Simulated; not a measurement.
**ZnCd3S4: stable or not**

The structure comes from a generated guess, relaxed at this level; another structure or a mixture of phases may lie lower.

All numbers below come from an electronic-structure code, DFT PBE, scalar-relativistic, plane waves, PAW. Settings of the last relaxation (8-atom cell): 420 eV, 8×8×4 k points, Gaussian smearing of 0.02 eV, no spin polarisation.

```yaml
crystal:
  lattice:
    - [4.08704, 0.00000, 0.00000]
    - [0.00000, 4.08704, 0.00000]
    - [0.00000, 0.00000, 11.70780]
  atoms:
    - { symbol: Zn, position: [0.00000, 0.00000, 0.00000] }
    - { symbol: Cd, position: [0.50000, 0.50000, 0.23825] }
    - { symbol: Cd, position: [0.00000, 0.00000, 0.50000] }
    - { symbol: Cd, position: [0.50000, 0.50000, 0.76175] }
    - { symbol: S, position: [0.50000, 0.00000, 0.36912] }
    - { symbol: S, position: [0.00000, 0.50000, 0.63088] }
    - { symbol: S, position: [0.50000, 0.00000, 0.89306] }
    - { symbol: S, position: [0.00000, 0.50000, 0.10694] }
```

Formation energies are uncorrected and refer to the elements' standard structures at the same level.

**Question.** These tests were run: energy against the elements; random kick, then relaxation without symmetry; phonons on a 2×2×1 q mesh; elastic tensor. What do they show?

**Answer.**

```json
{"test": "energy against the elements", "result": "−0.686 eV/atom"}
{"test": "random kick, then relaxation without symmetry", "result": "returns"}
{"test": "phonons on a 2×2×1 q mesh", "result": "no imaginary mode on the mesh, but the interpolation dips to 16i cm⁻¹ between its points"}
{"test": "elastic tensor", "result": "least eigenvalue 12 GPa"}
```

It fails none of these tests outright. Whether a mixture of other phases lies lower isn't tested here. Undecided within the accuracy: phonons on a 2×2×1 q mesh.

The reference form of S is held partly by dispersion forces, which this level lacks. The kick test ran on a coarse mesh. The run for the phonons used an 8×8×4 k mesh. The run for the elastic tensor used an 8×8×4 k mesh.

Wall times, where recorded: PBE single point (8 atoms), 2.5 s; PBE cell relaxation (8 atoms), 30 s; PBE elastic-constant run (8 atoms), 19 min; PBE phonon run, 32 min. They ran on 4 threads of Arm Neoverse V2. Launch command: `dft run input.yaml --threads 4 --pin off --max-ram 8192MiB --backend cpu --events-out ev --progress --plain --runs-dir out`. The times give a sense of scale, and aren't a controlled comparison. The hosts were shared with other jobs. The program was a development build.
